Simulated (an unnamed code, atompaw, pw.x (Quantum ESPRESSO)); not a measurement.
## beryllium (Be): does the PAW (atompaw) potential hold in the solid?

```
Element                 : beryllium (Be)
Generator               : atompaw 4.2.0.5
Type                    : PAW
Functional              : LDA (PW92)
Relativity              : scalar-relativistic
Frozen core             : [He]
Valence charge          : 2
Reference configuration : 2s2 2p0
Partial waves           : 2s (bound): rc 2.70 bohr; 2s channel at 2.55 Ry: rc 1.75 bohr; 2p (bound, empty): rc 2.70 bohr; 2p channel at 4.6 Ry: rc 2.70 bohr; 3d channel at -0.1 Ry: rc 2.70 bohr; 3d channel at 2.4 Ry: rc 2.70 bohr
Local potential         : troulliermartins scheme with l = 3 at 0.5 Ry, radius 2.50 bohr
Core correction         : smooth core density matched at 2.20 bohr
Augmentation charge     : sinc compensation charge, radius 2.05 bohr; PAW radius 2.70 bohr; waves and projectors: custom rrkj gramschmidtortho
```

Atomic tests: cutoffs needed: 6 Ry and 6 Ry (the cutoffs (Ry, on a coarse ladder) from which the occupation-weighted sum of valence levels, in a spherical-Bessel basis at the reference potential, stays within 10 and 1 mRy of its value at 400 Ry); ghost test: no extra level below or beside the all-electron valence levels (s, p, d, f tested) (spherical-Bessel basis up to 400 Ry, 20 bohr box); lowest eigenvalue of the overlap operator: 0.72 (s channel).

Crystal test: bcc Be in pw.x 7.5, no spin, 18³ k-points, Fermi–Dirac smearing 0.01 Ry, cutoffs 40/400 Ry. The reference is all-electron LAPW (unnamed code) with the same functional, mesh and smearing; V0 and B0 come from Birch–Murnaghan fits to the pressures at five volumes. Errors are pseudo minus all-electron; Δ is the rms difference of the E(V) curves that follow from these fits, minima aligned, over ±6 % about the mean V0. Mesh and smearing are coarse, so the numbers serve the comparison and aren't converged zero-temperature values; the lattice is a test structure that the element need not adopt.

All-electron: a0 = 2.461 Å (V0 = 7.46 Å³/atom), B0 = 132.0 GPa.

**Question.** How far does the potential miss the all-electron equation of state?

**Answer.** mean pressure error (GPa): -1.92; a0 (Å): 2.450; a0 error (%): -0.47; B0 error (%): +6.1; Δ (meV/atom): 3.1. The largest radius (2.70 bohr) exceeds half the bond length (2.01 bohr), so the spheres overlap, which is one possible source of error among others.

```
V (Å³/atom)  P all-electron (GPa)  P pseudo (GPa)
      7.090                  7.22            5.39
      7.276                  3.34            1.44
      7.463                 -0.13           -2.07
      7.650                 -3.25           -5.21
      7.836                 -6.04           -8.01
```

**Question.** At the middle volume, how do free energy and pressure move when the wave cutoff is lowered (ecutrho held at 400 Ry)?

**Answer.**

```
cutoff (Ry)  shift of F (meV/atom)  shift of P (GPa)
         18                   +1.3             +0.02
         24                   +0.3             -0.01
         32                   +0.0             +0.00
```

The run at the middle volume (195 k-points, 6 iterations) took about 4.2 s on one core of a shared host (Intel(R) Xeon(R) 6975P-C, 192 threads, 378 GiB, load 72).
